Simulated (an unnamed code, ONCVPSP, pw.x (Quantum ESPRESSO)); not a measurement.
# What a changed setting does to a pw.x run (sc P)

Potential: optimised norm-conserving Vanderbilt (ONCV), ONCVPSP 4.0.1.1 (patched build), PBE; core [Ne], reference 3s2 3p1.5; waves: 3s: rc 1.60 bohr, ncon 4, nbas 7, qcut 4.9 1/bohr, 2 projectors, debl 2.7 Ha; 3p: rc 1.80 bohr, ncon 4, nbas 8, qcut 5.1 1/bohr, 2 projectors, debl 3.7 Ha; d scattering state at 0.3 Ha: rc 1.90 bohr, ncon 3, nbas 7, qcut 5.3 1/bohr, 1 projector; local part: polynomial inside 1.44 bohr (lpopt 5, dvloc0 2 Ha); core correction: Teter function, fcfact 2.25, rcfact 1.6. In the d channel the program set the typed energies aside and used 0.050 Ha.

The reference run (k-mesh 13³, cutoffs 50/200 Ry, Fermi–Dirac 0.01 Ry, mixing_beta 0.4, conv_thr 1e-9, no spin) gives 0.53 GPa at 14.621 Å³/atom, where all-electron LAPW gives 0.27 GPa. This run, with its own iteration cap, changes input_dft to sla+noc, a wrong or extreme entry chosen on purpose.

```
&control
  calculation='scf', prefix='x', pseudo_dir='./', outdir='./tmp', tstress=.true., disk_io='none'
/
&system
  ibrav=0, nat=1, ntyp=1, ecutwfc=50, ecutrho=200, nbnd=9,
  occupations='smearing', smearing='fd', degauss=0.01, input_dft='sla+noc'
/
&electrons
  conv_thr=1e-09, mixing_beta=0.4, electron_maxstep=70
/
ATOMIC_SPECIES
P 1.0 P.UPF
CELL_PARAMETERS angstrom
  2.44526365 0.00000000 0.00000000
  0.00000000 2.44526365 0.00000000
  0.00000000 0.00000000 2.44526365
ATOMIC_POSITIONS crystal
P 0.0000 0.0000 0.0000
K_POINTS automatic
13 13 13 0 0 0
```

```bash
pw.x < P.scf.in > P.scf.out
```

How does the run end?

It converges in 6 iterations; the free energy moves by +8.25 eV/atom and the pressure by +5.64 GPa. The functional is no longer that of the file, so the result is not meaningful.

```
Exchange-correlation= SLA+NOC
     Message from routine setup:
     using ibrav=0 with symmetry is DISCOURAGED, use correct ibrav instead
     lattice parameter (alat)  =       4.6209  a.u.
     unit-cell volume          =      98.6674 (a.u.)^3
     number of electrons       =         5.00
     number of Kohn-Sham states=            9
     kinetic-energy cutoff     =      50.0000  Ry
     charge density cutoff     =     200.0000  Ry
     scf convergence threshold =      1.0E-09
     Exchange-correlation= SLA+NOC
     number of k points=    84  Fermi-Dirac smearing, width (Ry)=  0.0100
     iteration #  1     ecut=    50.00 Ry     beta= 0.40
     total energy              =     -13.28142779 Ry
     estimated scf accuracy    <       0.12310752 Ry
     iteration #  2     ecut=    50.00 Ry     beta= 0.40
     total energy              =     -13.26859806 Ry
     estimated scf accuracy    <       0.02896863 Ry
     iteration #  3     ecut=    50.00 Ry     beta= 0.40
     total energy              =     -13.27200061 Ry
     estimated scf accuracy    <       0.00012771 Ry
     iteration #  4     ecut=    50.00 Ry     beta= 0.40
     total energy              =     -13.27205414 Ry
     estimated scf accuracy    <       0.00000168 Ry
     iteration #  5     ecut=    50.00 Ry     beta= 0.40
     total energy              =     -13.27205448 Ry
     estimated scf accuracy    <       0.00000014 Ry
     iteration #  6     ecut=    50.00 Ry     beta= 0.40
     the Fermi energy is    12.5652 ev
!    total energy              =     -13.27205449 Ry
     estimated scf accuracy    <          5.1E-10 Ry
     smearing contrib. (-TS)   =      -0.00125726 Ry
     The total energy is F=E-TS. E is the sum of the following terms:
     one-electron contribution =       5.34666039 Ry
     hartree contribution      =       0.40087237 Ry
     xc contribution           =      -3.66790784 Ry
     ewald contribution        =     -15.35042215 Ry
     convergence has been achieved in   6 iterations
          total   stress  (Ry/bohr**3)                   (kbar)     P=       61.65
     Message from routine punch:
     Nothing written, as per user request (disk_io='none')
```

The run took about 4.5 s on one core of a shared host (Neoverse-V1, 32 threads, 247 GiB, load 22).

Quantum ESPRESSO was version 7.5.
